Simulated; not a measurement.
Level of theory: DFT PBE, scalar-relativistic, plane waves, PAW, and for the lanthanide a 4f-in-core norm-conserving potential. Settings: cutoff 690 eV, Γ-centred meshes spaced at most about 0.3 Å⁻¹, and about 0.25 Å⁻¹ or finer for metals (2π included), Gaussian smearing. Spin is collinear in cells that carry moments; the others ran without spin or lost their moments.

These are static total energies at zero pressure.

Problem. Order these relaxed structures of HoRhS₃ by energy, lowest first, with the energy over the lowest of them.
A.
(parallel moments up to 0.4 μB)
```
CELL_PARAMETERS angstrom
4.02107 0.00000 0.00000
-2.01053 3.48235 0.00000
0.00000 0.00000 15.37756
ATOMIC_POSITIONS crystal
Ho 0.00000 0.00000 0.50000
Ho 0.00000 0.00000 0.00000
Rh 0.66667 0.33333 0.25000
Rh 0.33333 0.66667 0.75000
S 0.66667 0.33333 0.09252
S 0.66667 0.33333 0.40748
S 0.33333 0.66667 0.90748
S 0.33333 0.66667 0.59252
S 0.00000 0.00000 0.75000
S 0.00000 0.00000 0.25000
```

B.
(no moments)
```
CELL_PARAMETERS angstrom
4.43468 0.00000 0.00000
0.00000 4.43468 0.00000
0.00000 0.00000 6.08236
ATOMIC_POSITIONS crystal
Ho 0.00000 0.00000 0.43620
Rh 0.50000 0.50000 0.29575
S 0.50000 0.50000 0.66598
S 0.00000 0.50000 0.17918
S 0.50000 0.00000 0.17918
```

C.
(no moments)
```
CELL_PARAMETERS angstrom
4.02121 0.00000 0.00000
0.00000 4.02121 0.00000
0.00000 0.00000 6.41547
ATOMIC_POSITIONS crystal
Ho 0.50000 0.50000 0.50958
Rh 0.00000 0.00000 0.03534
S 0.50000 0.00000 0.20797
S 0.00000 0.50000 0.20797
S 0.00000 0.00000 0.64735
```

Solution. A (0 meV/atom), C (143 meV/atom), B (191 meV/atom). Forms: A P6_3/mmc; C P4mm; B P4mm. Counting S atoms around Ho and Rh (those within 1.25 times the shortest such distance or 1.15 times the sum of covalent radii, 1.27 where that leaves under three): A has Ho 6, Rh 5; C has Ho 8, Rh 5; B has Ho 4, Rh 5. All come from invented guesses.

Weakly bound directions are ill-defined at this level, which has no dispersion term (P4mm at 23.9 Å³/atom), and this can change margins and order among such cells. The magnetic state reached may not be the lowest. Cells relaxed within their symmetry can be saddle points. Some types were kept out of the candidates beforehand, so the set may lack a known form.

The lanthanide is trivalent by construction, without f bands, f moments or other valences.
